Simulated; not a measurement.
Computed properties of RuN

```xyz
2
Lattice="0.0000 2.1526 2.1526 2.1526 0.0000 2.1526 2.1526 2.1526 0.0000" Properties=species:S:1:pos:R:3 pbc="T T T"
Ru    0.0000    0.0000    0.0000
N     2.1526    2.1526    2.1526
```

Atom numbers follow the list: Ru1, N2.

The cell was built from the rocksalt type and relaxed in the same program, and has space group Fm-3m; it needn't be a known or the stable phase.

Spin polarisation is left out, and whether a magnetic state lies lower isn't shown here.

All numbers are computed: DFT, PBE, all-electron LAPW, scalar-relativistic; DFT, PBE, PAW with the program's default frozen-core files, scalar-relativistic.

For LAPW: a Γ-centred 14×14×14 k mesh, Fermi–Dirac smearing of 0.08 eV, basis error target 0.5 meV/atom, no spin polarisation. PAW takes a cutoff of 420 eV at this cell. The runs share mesh, smearing and spin set-up. Values come from LAPW unless marked.

```
Band gap              : none: with an odd electron count and no spin polarisation the bands can't all be full, a metal in this set-up (spin order or a larger cell could open a gap)
Volume per atom       : 9.97 Å³
Pressure at this cell : -0.07 GPa
```

Task: Predict this quantity. Bader charges (from the PAW run).

Result: Ru1 +1.12, N2 -1.12 e.

Task: Give the computed value. Density of states at the Fermi level (0.2 eV bin).

Result: 3.40 states/eV per cell.

Task: Predict this quantity. Löwdin charges (with 0.06 e of the cell spilling out of the atomic basis, so their sizes and signs hang on that basis).

Result: Ru1 0.74, N2 -0.68 e.

Timing: of two timed runs behind this (inputs of 2 atoms), the shorter needed 10 s of wall time and the longer 21 s, on one thread (processor not recorded). The program was a development build.
